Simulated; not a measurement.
**TiZn3: vibrational free energy, entropy and heat capacity**

Method: DFT PBE, scalar-relativistic, plane waves, PAW. Plane waves to 420 eV; Γ-centred k mesh 10×10×10; Gaussian smearing of 0.10 eV. No spin polarisation. Phonons by linear response, acoustic sum rule imposed.

Relaxed structure:
Space group Pm-3m (No. 221). a = 3.921 Å, b = 3.921 Å, c = 3.921 Å, α = 90.00°, β = 90.00°, γ = 90.00°
| atom | site | symmetry | x | y | z |
| --- | --- | --- | --- | --- | --- |
| Ti | 1b | m-3m | 0.5000 | 0.5000 | 0.5000 |
| Zn | 3d | 4/mm.m | 0.0000 | 0.5000 | 0.0000 |

It was reached by relaxing an invented guess, and it needn't be the stable form of this composition. In a metal, frequencies and elastic constants depend on the k mesh and the smearing, soft modes and shear constants most. Some empty bands missed the eigensolver's threshold. The q mesh is coarse, so values between its points are rough.

Force constants from linear response on a 2×2×2 q mesh, interpolated to a fine mesh.

Phonon density of states, in bins of 5 cm⁻¹:
bin centre (cm⁻¹), share of modes (%) and a bar:
```
      2.5        0.0
      7.5        0.0
     12.5        0.0
     17.5        0.0
     22.5        0.0
     27.5        0.1
     32.5        0.1
     37.5        0.1
     42.5        0.1 #
     47.5        0.2 #
     52.5        0.3 #
     57.5        0.3 #
     62.5        0.4 ##
     67.5        0.6 ##
     72.5        0.8 ###
     77.5        1.1 ####
     82.5        1.5 ######
     87.5        3.1 ############
     92.5        5.5 #####################
     97.5        2.6 ##########
    102.5        1.6 ######
    107.5        1.2 #####
    112.5        1.6 ######
    117.5        4.9 ###################
    122.5        3.9 ###############
    127.5        6.3 ########################
    132.5        7.8 ##############################
    137.5        7.8 ##############################
    142.5        6.9 ###########################
    147.5        5.8 ######################
    152.5        2.1 ########
    157.5        1.4 #####
    162.5        1.7 #######
    167.5        3.1 ############
    172.5        1.1 ####
    177.5        0.5 ##
    182.5        0.1 #
    187.5        0.0
    192.5        0.0
    197.5        0.0
    202.5        0.0
    207.5        0.0
    212.5        0.2 #
    217.5        1.8 #######
    222.5        3.1 ############
    227.5        2.8 ###########
    232.5        4.9 ###################
    237.5        4.2 ################
    242.5        6.6 #########################
    247.5        1.2 #####
    252.5        0.2 #
```

Problem. Give the zero-point energy per atom.

Solution. 28.3 meV.

Problem. How large are the vibrational entropy and heat capacity at 300 K?

Solution. S = 4.20 k_B and C_V = 2.86 k_B per atom, 95 % of the Dulong–Petit value.

Problem. Tabulate them against temperature.

Solution.
```csv
T (K),F_vib (meV/atom),S (k_B/atom),C_V (k_B/atom)
100,24.1,1.40,2.04
200,4.4,3.07,2.69
300,-27.3,4.20,2.86
400,-67.2,5.03,2.92
500,-113.5,5.69,2.95
600,-164.9,6.23,2.96
700,-220.6,6.68,2.97
800,-279.9,7.08,2.98
900,-342.5,7.43,2.98
1000,-407.9,7.75,2.99
```

Run time: the PBE phonon run behind this took 23 min of wall time on 3 threads of Arm Neoverse N1, with a peak memory of 1.6 GiB. The command was `dft run input.yaml --threads 3 --pin off --max-ram 7680MiB --backend cpu --events-out ev --progress --plain --runs-dir out`. The host was shared, so the time is rough. The program was a development build.
